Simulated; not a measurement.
# TaGe2: the cost of one run

Method: DFT PBE, scalar-relativistic, plane waves, PAW.

1 further run of the same task is left out (set aside as unsound or not needed).

## 1. The starting structure

Symmetry: P6/mmm, No. 191, hexagonal system. Conventional cell: a = 4.682 Å, b = 4.682 Å, c = 2.718 Å, α = 90.00°, β = 90.00°, γ = 120.00°. Ta (site symmetry 6/mmm) has 2 Ta at 2.72 Å and 12 Ge at 3.03 Å as nearest neighbours. Around Ge (site symmetry -6m2) lie 5 Ge at 2.70 to 2.72 Å and 6 Ta at 3.03 Å.

Coordinates:

```xyz
3
Lattice="4.6817 0.0000 0.0000 -2.3409 4.0545 0.0000 0.0000 0.0000 2.7185" Properties=species:S:1:pos:R:3 pbc="T T T"
Ta    0.0000    0.0000    0.0000
Ge    0.0000    2.7030    1.3590
Ge    2.3409    1.3515    1.3595
```

The cell was relaxed beforehand at this level, from a database cell with other species swapped in; it is a trial structure. At a tolerance of 0.05 Å it has space group P6/mmm (No. 191); it has 17.20 Å³/atom, an uncorrected energy of +0.23 eV/atom over the elements.

## 2. Electronic structure at the relaxed geometry

input.yaml reads:

```yaml
crystal:
  lattice:
    - [4.681730884, 0.0, 0.0]
    - [-2.340865442, 4.0544978792, 0.0]
    - [0.0, 0.0, 2.7184950302]
  atoms:
    - { symbol: Ta, position: [0.0, 0.0, 0.0] }
    - { symbol: Ge, position: [0.3333333333, 0.6666666667, 0.4999219653] }
    - { symbol: Ge, position: [0.6666666667, 0.3333333333, 0.5000780347] }
basis:
  ecutwfc: 420
kpoints:
  mp_grid: { grid: [12, 12, 16] }
  band_path:
    path:
      - [[0.0, 0.0, 0.0], [0.5, 0.0, 0.0], [0.33333333, 0.33333333, 0.0], [0.0, 0.0, 0.0], [0.0, 0.0, 0.5], [0.5, 0.0, 0.5], [0.33333333, 0.33333333, 0.5], [0.0, 0.0, 0.5]]
      - [[0.5, 0.0, 0.5], [0.5, 0.0, 0.0]]
      - [[0.33333333, 0.33333333, 0.5], [0.33333333, 0.33333333, 0.0]]
    npoints: 14
hamiltonian:
  xc: pbe
scf:
  occupations: { method: gaussian, width: 0.1 }
  n_extra_bands: 7
output:
  forces: true
  stress: true
  eigenvalues: true
  populations: true
  dos: { projected: true, de: 0.02, nscf_kmesh: { grid: [15, 15, 20] } }
  bader: true
  write_density: true
  write_potential: true
  elf: true
  volumetric_format: npy
```

Launch:

```sh
dft run input.yaml --threads 1 --pin off --max-ram 2560MiB --backend cpu --events-out ev --progress --plain --runs-dir out
```

What time and memory should one allow on 1 thread of AMD EPYC 9R45 (Zen 5), shared host?

About 26 s, with a peak of 0.7 GiB.
